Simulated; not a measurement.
All numbers below come from DFT PBE, scalar-relativistic, plane waves, PAW. Settings: cutoff 420 eV, Γ-centred meshes spaced at most about 0.3 Å⁻¹, and about 0.25 Å⁻¹ or finer for metals (2π included), Gaussian smearing. No spin polarisation.

These are static total energies at zero pressure.

Question: Order these relaxed structures of Al2GaP3 by energy, lowest first, with the energy over the lowest of them.
A.

```cif
data_structure
_symmetry_space_group_name_H-M 'P4mm'
_symmetry_Int_Tables_number 99
_cell_length_a 3.5996
_cell_length_b 3.5996
_cell_length_c 7.8997
_cell_angle_alpha 90.000
_cell_angle_beta 90.000
_cell_angle_gamma 90.000
_cell_volume 102.36
loop_
_atom_site_label
_atom_site_type_symbol
_atom_site_symmetry_multiplicity
_atom_site_Wyckoff_symbol
_atom_site_fract_x
_atom_site_fract_y
_atom_site_fract_z
_atom_site_occupancy
Al1 Al 1 a 0.00000 0.00000 0.91625 1
Al2 Al 1 b 0.50000 0.50000 0.60649 1
Ga1 Ga 1 b 0.50000 0.50000 0.23542 1
P1 P 1 a 0.00000 0.00000 0.56345 1
P2 P 1 a 0.00000 0.00000 0.26328 1
P3 P 1 b 0.50000 0.50000 0.91511 1
```

B.

```cif
data_structure
_symmetry_space_group_name_H-M 'P4/mmm'
_symmetry_Int_Tables_number 123
_cell_length_a 3.3329
_cell_length_b 3.3329
_cell_length_c 8.9884
_cell_angle_alpha 90.000
_cell_angle_beta 90.000
_cell_angle_gamma 90.000
_cell_volume 99.84
loop_
_atom_site_label
_atom_site_type_symbol
_atom_site_symmetry_multiplicity
_atom_site_Wyckoff_symbol
_atom_site_fract_x
_atom_site_fract_y
_atom_site_fract_z
_atom_site_occupancy
Al1 Al 2 g 0.00000 0.00000 0.33378 1
Ga1 Ga 1 a 0.00000 0.00000 0.00000 1
P1 P 2 h 0.50000 0.50000 0.21982 1
P2 P 1 d 0.50000 0.50000 0.50000 1
```

C.

```cif
data_structure
_symmetry_space_group_name_H-M 'R-3m:H'
_symmetry_Int_Tables_number 166
_cell_length_a 4.8263
_cell_length_b 4.8263
_cell_length_c 15.5861
_cell_angle_alpha 90.000
_cell_angle_beta 90.000
_cell_angle_gamma 120.000
_cell_volume 314.40
loop_
_atom_site_label
_atom_site_type_symbol
_atom_site_symmetry_multiplicity
_atom_site_Wyckoff_symbol
_atom_site_fract_x
_atom_site_fract_y
_atom_site_fract_z
_atom_site_occupancy
Al1 Al 6 c 0.00000 0.00000 0.10699 1
Ga1 Ga 3 b 0.33333 0.66667 0.16667 1
P1 P 9 e 0.50000 0.00000 0.00000 1
```

D.

```cif
data_structure
_symmetry_space_group_name_H-M 'Cc'
_symmetry_Int_Tables_number 9
_cell_length_a 6.7461
_cell_length_b 11.6830
_cell_length_c 6.7463
_cell_angle_alpha 90.000
_cell_angle_beta 109.468
_cell_angle_gamma 90.000
_cell_volume 501.30
loop_
_atom_site_label
_atom_site_type_symbol
_atom_site_symmetry_multiplicity
_atom_site_Wyckoff_symbol
_atom_site_fract_x
_atom_site_fract_y
_atom_site_fract_z
_atom_site_occupancy
Al1 Al 4 a 0.50027 0.08332 0.00000 1
Al2 Al 4 a 0.49977 0.75006 0.99998 1
Ga1 Ga 4 a 0.50002 0.41676 0.00014 1
P1 P 4 a 0.62426 0.91665 0.87465 1
P2 P 4 a 0.12556 0.08367 0.87563 1
P3 P 4 a 0.62513 0.24973 0.87460 1
```

Answer: D (0 meV/atom), A (411 meV/atom), B (659 meV/atom), C (924 meV/atom). Forms: D Cc; A P4mm; B P4/mmm; C R-3m. Counting P atoms around Al and Ga (those within 1.25 times the shortest such distance or 1.15 times the sum of covalent radii, 1.27 where that leaves under three; the shortest distance is added where it exceeds 1.18 times the sum of covalent radii; a slash parts the counts of unlike sites): D has Al 4, Ga 4; A has Al 5/6, Ga 5; B has Al 8, Ga 8 from 3.1 Å; C has Al 6 from 2.9 Å, Ga 6 from 2.9 Å. A holds P–P pairs (shortest 2.37 Å); C holds P–P nets (shortest 2.41 Å) (bonds between like non-metal atoms; other contacts aren't counted). All come from invented guesses.

Cells relaxed within their symmetry can be saddle points. Some structure types and database cells were kept out of the candidates from the start, so a known form may be missing.
